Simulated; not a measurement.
Two states of Li2Gd2Sb

```
Li Sb Gd
1.0
     3.96180   -0.04062   -0.07159
    -0.04062    4.11379    0.00452
    -0.14591    0.00921    8.48385
Li Sb Gd
2 1 2
Direct
  0.00534 0.50395 0.30658
  0.49772 0.99682 0.71172
  0.01270 0.01270 0.99238
  0.98428 0.48620 0.64353
  0.49498 0.00400 0.35114
```

Level: r2SCAN, with U = 4.84 eV and J = 0.64 eV on Gd f (all-electron-ortho-atomic projectors); 500 eV; 5×5×2 (shifted by 0.5, 0.5, 0 steps) mesh; fermi-dirac occupations (width 0.0736 eV); the program, fixed geometry.

State A: Gd4 up, Gd5 up (collinear spin). State B: Gd4 up, Gd5 down (collinear spin).

Q: Compare the two self-consistent states.

A: State A is lower by 29.0 meV an atom at zero smearing; in free energy at this smearing B lies +27.0 meV an atom from A.

```json
{"state": "A", "free energy (meV/atom)": "0.0", "largest moment in a small sphere (μB)": "7.42", "net moment (μB/cell)": "17.11", "gap on mesh (eV)": "metal", "pressure (GPa)": "0.2", "largest force (eV/Å)": "1.34"}
{"state": "B", "free energy (meV/atom)": "27.0", "largest moment in a small sphere (μB)": "7.38", "net moment (μB/cell)": "0.60", "gap on mesh (eV)": "metal", "pressure (GPa)": "0.6", "largest force (eV/Å)": "1.46"}
```

Origin: a cell with a point defect, so it need not be a known compound. Caveats: the k mesh is coarse if the cell is a metal.

Run times: of two timed runs behind this (inputs of 5 atoms), the shorter took 2.5 min of wall time and the longer 3.2 min, on one thread (processor not recorded). The program was a development build.
